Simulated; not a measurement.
Four rocksalt compounds that share partners, relaxed with r2SCAN in a PAW code; the fourth is withheld. Spin-unpolarised throughout; all numbers are computed.

```
solid  a (Å)
 LuSb  6.079
 LuBi  6.204
 LaSb  6.563
```

Task: If bond lengths are sums of radii, what lattice constant follows for LaBi?

Result: a(LaBi) ≈ a(LuBi) + a(LaSb) − a(LuSb) = 6.204 + 6.563 − 6.079 = 6.688 Å. The relaxed cell has 6.660 Å, -0.4 % from the sum: the rule holds well here.

Task: How much does a change of partner add, in either pair?

Result: LuSb → LuBi: +0.125 Å, and LaSb → LaBi: +0.097 Å; LuSb → LaSb: +0.484 Å, and LuBi → LaBi: +0.456 Å. Fixed radii would make each pair equal; they differ by 0.028 Å.

Where bands overlap the cell is a metal at that level, and these k meshes limit energies, forces and stress. Overlaps of a few tenths of an eV in semilocal functionals can be an artefact that a hybrid or GW lifts.

Run times: 12 timed runs behind this (inputs of 2 atoms) needed 0.58 to 17 s of wall time each (median 5.2 s), on 2 to 4 threads of Arm Neoverse N1 or Intel Xeon 6975P-C (Granite Rapids), where recorded. Some hosts were shared with other jobs. The program was a development build.
